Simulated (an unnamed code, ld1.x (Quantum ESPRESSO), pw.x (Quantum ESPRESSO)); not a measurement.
## What a changed setting does to a pw.x run (bcc Tl)

Potential: norm-conserving Troullier–Martins (Kleinman–Bylander form), ld1.x (Quantum ESPRESSO) 7.5, LDA (PW92); core [Xe] 4f14, reference 5d10 6s2 6p1; waves: 6p (bound): rc 2.85 bohr; 5d (bound): rc 1.55 bohr; 6s (bound): rc 1.80 bohr; local part: the s channel; core correction: none.

The reference run (k-mesh 12³, cutoffs 110/440 Ry, Fermi–Dirac 0.01 Ry, mixing_beta 0.4, conv_thr 1e-9, no spin) gives 0.11 GPa at 27.495 Å³/atom, where all-electron LAPW gives -0.27 GPa. This run, with its own iteration cap, changes mixing_beta to 1.3, a wrong or extreme entry chosen on purpose.

```
&control
  calculation='scf', prefix='x', pseudo_dir='./', outdir='./tmp', tstress=.true., disk_io='none'
/
&system
  ibrav=0, nat=1, ntyp=1, ecutwfc=110, ecutrho=440, nbnd=14,
  occupations='smearing', smearing='fd', degauss=0.01
/
&electrons
  conv_thr=1e-09, mixing_beta=1.3, electron_maxstep=70
/
ATOMIC_SPECIES
Tl 1.0 Tl.UPF
CELL_PARAMETERS angstrom
  -1.90136098 1.90136098 1.90136098
  1.90136098 -1.90136098 1.90136098
  1.90136098 1.90136098 -1.90136098
ATOMIC_POSITIONS crystal
Tl 0.0000 0.0000 0.0000
K_POINTS automatic
12 12 12 0 0 0
```

```bash
pw.x < Tl.scf.in > Tl.scf.out
```

Question: How does the run end?

Answer: It converges in 6 iterations; the free energy moves by +0.0 meV/atom and the pressure by +0.01 GPa. The result is that of the reference run.

```
Message from routine setup:
     using ibrav=0 with symmetry is DISCOURAGED, use correct ibrav instead
     lattice parameter (alat)  =       6.2233  a.u.
     unit-cell volume          =     185.5455 (a.u.)^3
     number of electrons       =        13.00
     number of Kohn-Sham states=           14
     kinetic-energy cutoff     =     110.0000  Ry
     charge density cutoff     =     440.0000  Ry
     scf convergence threshold =      1.0E-09
     Exchange-correlation= PW
     number of k points=    72  Fermi-Dirac smearing, width (Ry)=  0.0100
     iteration #  1     ecut=   110.00 Ry     beta= 1.30
     total energy              =    -100.51983532 Ry
     estimated scf accuracy    <       0.00672834 Ry
     iteration #  2     ecut=   110.00 Ry     beta= 1.30
     total energy              =    -100.51908636 Ry
     estimated scf accuracy    <       0.01295182 Ry
     iteration #  3     ecut=   110.00 Ry     beta= 1.30
     total energy              =    -100.52184767 Ry
     estimated scf accuracy    <       0.00001974 Ry
     iteration #  4     ecut=   110.00 Ry     beta= 1.30
     c_bands:  1 eigenvalues not converged
     total energy              =    -100.52184913 Ry
     estimated scf accuracy    <       0.00000001 Ry
     iteration #  5     ecut=   110.00 Ry     beta= 1.30
     total energy              =    -100.52184916 Ry
     estimated scf accuracy    <          1.6E-09 Ry
     iteration #  6     ecut=   110.00 Ry     beta= 1.30
     the Fermi energy is    10.9279 ev
!    total energy              =    -100.52184916 Ry
     estimated scf accuracy    <          7.0E-10 Ry
     smearing contrib. (-TS)   =      -0.00221446 Ry
     The total energy is F=E-TS. E is the sum of the following terms:
     one-electron contribution =     -21.87721630 Ry
     hartree contribution      =      20.11097513 Ry
     xc contribution           =     -13.16730463 Ry
     ewald contribution        =     -85.58608890 Ry
     convergence has been achieved in   6 iterations
          total   stress  (Ry/bohr**3)                   (kbar)     P=        1.12
     Message from routine punch:
     Nothing written, as per user request (disk_io='none')
```

The run took about 1.8 min on one core of a shared host (Neoverse-N1, 64 threads, 124 GiB, load 60).
